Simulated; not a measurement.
Level of theory: DFT PBE, scalar-relativistic, plane waves, PAW. Settings: cutoff 420 eV, Γ-centred meshes spaced at most about 0.3 Å⁻¹, and about 0.25 Å⁻¹ or finer for metals (2π included), Gaussian smearing. No spin polarisation.

Temperature and zero-point effects are left out.

**Question.** Order these relaxed structures of Ge₂Cl by energy, lowest first, with the energy over the lowest of them.
A.

```cif
data_structure
_symmetry_space_group_name_H-M 'R-3m:H'
_symmetry_Int_Tables_number 166
_cell_length_a 4.1265
_cell_length_b 4.1265
_cell_length_c 35.4183
_cell_angle_alpha 90.000
_cell_angle_beta 90.000
_cell_angle_gamma 120.000
_cell_volume 522.31
loop_
_atom_site_label
_atom_site_type_symbol
_atom_site_symmetry_multiplicity
_atom_site_Wyckoff_symbol
_atom_site_fract_x
_atom_site_fract_y
_atom_site_fract_z
_atom_site_occupancy
Ge1 Ge 6 c 0.33333 0.66667 0.94288 1
Ge2 Ge 6 c 0.33333 0.66667 0.70183 1
Cl1 Cl 6 c 0.33333 0.66667 0.88136 1
```

B.

```cif
data_structure
_symmetry_space_group_name_H-M 'Pmna'
_symmetry_Int_Tables_number 53
_cell_length_a 4.1524
_cell_length_b 13.5732
_cell_length_c 6.1349
_cell_angle_alpha 90.000
_cell_angle_beta 90.000
_cell_angle_gamma 90.000
_cell_volume 345.77
loop_
_atom_site_label
_atom_site_type_symbol
_atom_site_symmetry_multiplicity
_atom_site_Wyckoff_symbol
_atom_site_fract_x
_atom_site_fract_y
_atom_site_fract_z
_atom_site_occupancy
Ge1 Ge 4 h 0.50000 0.78893 0.36444 1
Ge2 Ge 4 h 0.50000 0.07176 0.36859 1
Cl1 Cl 4 h 0.50000 0.64410 0.51466 1
```

**Answer.** A (0 meV/atom), B (21 meV/atom). Forms: A R-3m; B Pmna. Counting Cl atoms around Ge (those within 1.25 times the shortest such distance or 1.15 times the sum of covalent radii; a plus sign parts nearer from farther groups; the shortest distance is added where it is long for a bond; a slash parts the counts of unlike sites): A has Ge 1/3 from 3.8 Å; B has Ge 1/1+2 from 3.9 Å. A and B both hold Ge–Ge nets. Both come from invented guesses.

For metals, differences of a few meV/atom aren't resolved. No dispersion correction is applied, so the spacing and binding between layers, chains or molecules are poorly described (R-3m, Pmna), and this can change margins and order among such cells. Cells relaxed within their symmetry can be saddle points. Some candidate types were left out of the draw beforehand, so a known form may be missing.
